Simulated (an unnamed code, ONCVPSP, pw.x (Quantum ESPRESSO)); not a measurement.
Equation-of-state test of one ONCV potential (Ra (Z = 88))

```json
{
  "Element": "Ra (Z = 88)",
  "Generator": "ONCVPSP 4.0.1.1 (patched build)",
  "Type": "optimised norm-conserving Vanderbilt (ONCV)",
  "Functional": "PBE",
  "Relativity": "scalar-relativistic",
  "Frozen core": "[Xe] 4f14 5d10",
  "Valence charge": "10",
  "Reference configuration": "6s2 6p6 7s2",
  "Partial waves": "6s+7s: rc 3.00 bohr, ncon 3, nbas 7, qcut 3.7 1/bohr, 2 projectors; 6p: rc 3.10 bohr, ncon 4, nbas 8, qcut 5.1 1/bohr, 2 projectors, debl 0.6 Ha; d scattering state at 0.14 Ha: rc 2.80 bohr, ncon 3, nbas 6, qcut 3.2 1/bohr, 2 projectors, debl 3.5 Ha",
  "Local potential": "polynomial inside 2.20 bohr (lpopt 5, dvloc0 1 Ha)",
  "Core correction": "Teter function, parameters optimised by the program"
}
```

In the p channel the program set the typed energies aside and used -0.609, 0.250 Ha. In the d channel the program set the typed energies aside and used 0.050, 3.550 Ha.

Atomic tests: cutoffs needed: 5.7 Ha and 8.2 Ha (the cutoffs (Ha) at which the residual kinetic energy of the hardest occupied pseudo-wave falls to 1 and 0.1 mHa per electron); ghost test: no bound ghost flagged; no localised positive-energy state flagged; largest excitation error: -354 meV (all-electron minus pseudo) for 6s1 6p6 7s2, out of 4 test configurations.

Crystal test: bcc Ra in pw.x 7.5, no spin, 9³ k-points, Fermi–Dirac smearing 0.01 Ry, cutoffs 50/200 Ry. The reference is all-electron LAPW (unnamed code) with the same functional, mesh and smearing; V0 and B0 come from Birch–Murnaghan fits to the pressures at five volumes. Errors are pseudo minus all-electron; Δ is the rms difference of the E(V) curves that follow from these fits, minima aligned, over ±6 % about the mean V0. Mesh and smearing are coarse, so the numbers serve the comparison and aren't converged zero-temperature values; the lattice is a test structure that the element need not adopt.

```json
{"V (Å³/atom)": "64.820", "P all-electron (GPa)": "0.81", "P pseudo (GPa)": "0.88"}
{"V (Å³/atom)": "66.526", "P all-electron (GPa)": "0.56", "P pseudo (GPa)": "0.62"}
{"V (Å³/atom)": "68.232", "P all-electron (GPa)": "0.34", "P pseudo (GPa)": "0.39"}
{"V (Å³/atom)": "69.938", "P all-electron (GPa)": "0.13", "P pseudo (GPa)": "0.17"}
{"V (Å³/atom)": "71.644", "P all-electron (GPa)": "-0.05", "P pseudo (GPa)": "-0.01"}
```

All-electron: a0 = 5.221 Å (V0 = 71.15 Å³/atom), B0 = 7.5 GPa.

Pseudopotential: mean pressure error (GPa): +0.05; a0 (Å): 5.230; a0 error (%): +0.17; B0 error (%): +0.9; Δ (meV/atom): 0.6.

Q: At the middle volume, how do free energy and pressure move when the wave cutoff is lowered (ecutrho kept at four times it)?

A:

```
cutoff (Ry)  shift of F (meV/atom)  shift of P (GPa)
         22                   +0.5             -0.01
         30                   +0.2             -0.00
         40                   +0.0             +0.00
```

Input at the middle volume:

```
&control
  calculation='scf', prefix='x', pseudo_dir='./', outdir='./tmp', tstress=.true., disk_io='low'
/
&system
  ibrav=0, nat=1, ntyp=1, ecutwfc=50, ecutrho=200, nbnd=12,
  occupations='smearing', smearing='fd', degauss=0.01
/
&electrons
  conv_thr=1e-09, mixing_beta=0.4, electron_maxstep=70
/
ATOMIC_SPECIES
Ra 1.0 Ra.UPF
CELL_PARAMETERS angstrom
  -2.57420247 2.57420247 2.57420247
  2.57420247 -2.57420247 2.57420247
  2.57420247 2.57420247 -2.57420247
ATOMIC_POSITIONS crystal
Ra 0.0000 0.0000 0.0000
K_POINTS automatic
9 9 9 0 0 0
```

```bash
pw.x < Ra.scf.in > Ra.scf.out
```

Lines of the output:

```
Message from routine setup:
     using ibrav=0 with symmetry is DISCOURAGED, use correct ibrav instead
     lattice parameter (alat)  =       8.4256  a.u.
     unit-cell volume          =     460.4524 (a.u.)^3
     number of electrons       =        10.00
     number of Kohn-Sham states=           12
     kinetic-energy cutoff     =      50.0000  Ry
     charge density cutoff     =     200.0000  Ry
     scf convergence threshold =      1.0E-09
     Exchange-correlation= PBE
     number of k points=    35  Fermi-Dirac smearing, width (Ry)=  0.0100
     iteration #  1     ecut=    50.00 Ry     beta= 0.40
     total energy              =     -55.31852840 Ry
     estimated scf accuracy    <       0.00163448 Ry
     iteration #  2     ecut=    50.00 Ry     beta= 0.40
     total energy              =     -55.31864320 Ry
     estimated scf accuracy    <       0.00033368 Ry
     iteration #  3     ecut=    50.00 Ry     beta= 0.40
     total energy              =     -55.31870884 Ry
     estimated scf accuracy    <       0.00003206 Ry
     iteration #  4     ecut=    50.00 Ry     beta= 0.40
     total energy              =     -55.31871212 Ry
     estimated scf accuracy    <       0.00000014 Ry
     iteration #  5     ecut=    50.00 Ry     beta= 0.40
     total energy              =     -55.31871217 Ry
     estimated scf accuracy    <       0.00000003 Ry
     iteration #  6     ecut=    50.00 Ry     beta= 0.40
     total energy              =     -55.31871217 Ry
     estimated scf accuracy    <       0.00000002 Ry
     iteration #  7     ecut=    50.00 Ry     beta= 0.40
     the Fermi energy is     6.0749 ev
!    total energy              =     -55.31871217 Ry
     estimated scf accuracy    <          4.3E-10 Ry
     smearing contrib. (-TS)   =      -0.00512760 Ry
     The total energy is F=E-TS. E is the sum of the following terms:
     one-electron contribution =     -11.49842396 Ry
     hartree contribution      =       7.83379776 Ry
     xc contribution           =     -14.24320977 Ry
     ewald contribution        =     -37.40574861 Ry
     convergence has been achieved in   7 iterations
          total   stress  (Ry/bohr**3)                   (kbar)     P=        3.85
```

The run at the middle volume (35 k-points, 7 iterations) took about 26 s on one core of a shared host (Neoverse-N1, 64 threads, 124 GiB, load 60).
